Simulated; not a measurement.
Molecular dynamics on a 2×2×2 supercell (16 atoms) of LaBi (rocksalt), relaxed with r2SCAN. Forces come from PBE: constant energy and volume (NVE), velocities drawn at 450 K, steps of 1 fs. Spin polarisation is off, nuclei are classical, and the run is far too short for thermal averages.

```yaml
crystal:
  lattice:
    - [0.0, 6.6599684357, 6.6599684357]
    - [6.6599684357, 0.0, 6.6599684357]
    - [6.6599684357, 6.6599684357, 0.0]
  atoms:
    - { symbol: La, position: [0.0, 0.0, 0.0] }
    - { symbol: Bi, position: [0.25, 0.25, 0.25] }
    - { symbol: La, position: [0.0, 0.0, 0.5] }
    - { symbol: Bi, position: [0.25, 0.25, 0.75] }
    - { symbol: La, position: [0.0, 0.5, 0.0] }
    - { symbol: Bi, position: [0.25, 0.75, 0.25] }
    - { symbol: La, position: [0.0, 0.5, 0.5] }
    - { symbol: Bi, position: [0.25, 0.75, 0.75] }
    - { symbol: La, position: [0.5, 0.0, 0.0] }
    - { symbol: Bi, position: [0.75, 0.25, 0.25] }
    - { symbol: La, position: [0.5, 0.0, 0.5] }
    - { symbol: Bi, position: [0.75, 0.25, 0.75] }
    - { symbol: La, position: [0.5, 0.5, 0.0] }
    - { symbol: Bi, position: [0.75, 0.75, 0.25] }
    - { symbol: La, position: [0.5, 0.5, 0.5] }
    - { symbol: Bi, position: [0.75, 0.75, 0.75] }
kpoints:
  mp_grid: { grid: [2, 2, 2] }
hamiltonian:
  xc: pbe
scf:
  occupations: { method: fermi_dirac, width: 0.039 }
md:
  ensemble: nve
  temperature: 450
  timestep: 1.0
  n_steps: 40
  initial_velocities: maxwell_boltzmann
  seed: 2546
```

Run as `dft run input.yaml --threads 4 --pin off --max-ram 3686MiB --backend cpu --events-out ev --progress --plain --runs-dir out`.

Question: What wall time did it need on 4 threads of Arm Neoverse V1, with other jobs on the host, and what peak of host memory did it reach?

Answer: About 5.5 min, with a peak of 2.4 GiB.

Question: How do temperature and energy develop?

Answer: The temperature goes from 450 K to 289 K in 40 fs. The atoms start on their lattice sites with kinetic energy alone, so much of it first passes into potential energy. The conserved energy stays within 0.00 meV an atom. By the last step the atoms have moved 0.09 Å in the root mean square, the drift of the whole cell taken out, 0.15 Å at most.
```csv
step,t (fs),T (K),free energy F from step 0 (meV/atom),kinetic energy (meV/atom),largest force (eV/Å)
0,0,450,0.0,54.5,0.00
1,1,450,0.0,54.5,0.02
2,2,450,0.1,54.5,0.04
3,3,449,0.1,54.4,0.06
4,4,448,0.2,54.3,0.08
5,5,447,0.4,54.2,0.10
6,6,446,0.5,54.0,0.12
7,7,444,0.7,53.8,0.14
8,8,442,0.9,53.6,0.16
9,9,440,1.2,53.4,0.18
10,10,438,1.4,53.1,0.20
11,11,436,1.7,52.8,0.23
12,12,433,2.0,52.5,0.25
13,13,430,2.4,52.1,0.27
14,14,427,2.8,51.8,0.29
15,15,424,3.2,51.4,0.31
16,16,420,3.6,50.9,0.33
17,17,417,4.1,50.5,0.35
18,18,413,4.5,50.0,0.37
19,19,409,5.0,49.5,0.39
20,20,404,5.5,49.0,0.42
21,21,400,6.1,48.4,0.44
22,22,395,6.7,47.9,0.46
23,23,390,7.2,47.3,0.48
24,24,385,7.9,46.7,0.50
25,25,380,8.5,46.1,0.52
26,26,375,9.1,45.4,0.54
27,27,369,9.8,44.8,0.56
28,28,364,10.5,44.1,0.58
29,29,358,11.2,43.4,0.60
30,30,352,11.9,42.7,0.62
31,31,346,12.6,42.0,0.64
32,32,340,13.3,41.2,0.66
33,33,334,14.1,40.5,0.68
34,34,328,14.8,39.7,0.70
35,35,322,15.6,39.0,0.72
36,36,315,16.3,38.2,0.74
37,37,309,17.1,37.4,0.76
38,38,302,17.9,36.6,0.78
39,39,296,18.7,35.8,0.79
40,40,289,19.5,35.1,0.81
```

Positions (Å) and forces (eV/Å) at step 40:
```
La   0.030   0.021  -0.015    -0.052   0.001  -0.078
Bi   3.351   3.209   3.407    -0.287   0.596  -0.246
La   3.383   3.313   0.061    -0.308   0.058  -0.329
Bi   6.594   6.695   3.257     0.358  -0.249   0.254
La   3.419   0.060   3.311    -0.381  -0.708   0.116
Bi   6.735   3.420   6.653    -0.228  -0.290  -0.045
La   6.554   3.401   3.319     0.671  -0.266  -0.015
Bi  10.008   6.622   6.695    -0.016   0.138  -0.141
La   0.029   3.208   3.281    -0.308   0.661   0.141
Bi   3.376   6.627   6.629    -0.129   0.052   0.136
La   3.367   6.638   3.340    -0.407   0.215  -0.074
Bi   6.591  10.025   6.605     0.493  -0.041   0.116
La   3.326   3.333   6.627    -0.054  -0.106   0.504
Bi   6.625   6.680  10.026     0.318  -0.072  -0.230
La   6.663   6.660   6.668     0.150   0.132   0.039
Bi   9.914  10.005  10.040     0.180  -0.121  -0.149
```
